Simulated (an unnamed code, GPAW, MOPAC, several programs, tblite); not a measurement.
# GeFBr (Janus 2H monolayer) from semi-empirical methods to plane-wave DFT

A free-standing Janus 2H monolayer of GeFBr, relaxed with r2SCAN in the unnamed code, was computed with several methods. In-plane lattice: a = 3.639 Å, b = 3.639 Å, γ = 120.0°; thickness between the outer nuclei 2.93 Å. Ge is surrounded by 3 F at 2.35 Å and 3 Br at 2.81 Å; F is surrounded by 3 Ge at 2.35 Å and 1 Br at 2.93 Å; Br is surrounded by 3 Ge at 2.81 Å and 1 F at 2.93 Å. These are computed values for a spin-unpolarised cell that may be hypothetical; none is a measurement.

```cif
data_structure
_symmetry_space_group_name_H-M 'P 1'
_symmetry_Int_Tables_number 1
_cell_length_a 3.6392
_cell_length_b 3.6392
_cell_length_c 28.9841
_cell_angle_alpha 90.000
_cell_angle_beta 90.000
_cell_angle_gamma 120.000
_cell_volume 332.43
loop_
_atom_site_label
_atom_site_type_symbol
_atom_site_fract_x
_atom_site_fract_y
_atom_site_fract_z
_atom_site_occupancy
Ge1 Ge 0.33333 0.66667 0.31992 1
F1 F 0.66667 0.33333 0.35631 1
Br1 Br 0.66667 0.33333 0.25531 1
```
The sheet repeats along a and b alone.

Gaps and times are for a single point on this cell. Times are rough, from shared hosts (Arm Neoverse V1), and each method has its own mesh and cell size. PM6 (MOPAC), PM7 (MOPAC), GFN1-xTB (tblite), GFN2-xTB (tblite) treat a cluster of cells at its zone centre, which samples few k points: where these miss a band edge, the gap comes out too large for that reason alone. Gaps from k meshes are read at a limited set of points (mesh, symmetry points, PBE's band edges), so each method's own least gap may be somewhat smaller. xTB and the PM methods were fitted mostly to molecules, and can miss a solid's gap by electronvolts. Minimal bases can be far off for gaps. GLLB-SC's gap includes the derivative discontinuity. d marks a direct gap, i an indirect one (no mark: not told apart).

| method | kind | gap (eV) | atoms computed | processor time |
| --- | --- | --- | --- | --- |
| PM6 (MOPAC) | semi-empirical | 7.98 | 27 | – |
| PM7 (MOPAC) | semi-empirical | 8.06 | 27 | – |
| GFN1-xTB (tblite) | tight binding | 2.61 | 27 | – |
| GFN2-xTB (tblite) | tight binding | 3.71 | 27 | – |
| light PBE (260 eV and a coarse mesh) | light plane-wave | 2.93 i | 3 | 4.4 s |
| PBE/single zeta (GPAW) | small basis | 3.07 i | 3 | – |
| PBE | semilocal | 2.92 i | 3 | 16 s |
| r2SCAN | semilocal | 3.23 i | 3 | 39 s |
| GLLB-SC (GPAW) | model potential | 4.90 | 3 | – |

Against r2SCAN (3.23 eV) and with closed or daggered gaps left aside, the nearest gap at the points sampled is that of PBE/single zeta (GPAW) (-0.16 eV) and the farthest that of PM7 (MOPAC) (+4.83 eV). r2SCAN is only a yardstick of convenience: semilocal gaps usually lie below measured ones, which GLLB-SC and hybrids aim to mend.

The runs are scalar-relativistic, without spin-orbit coupling.
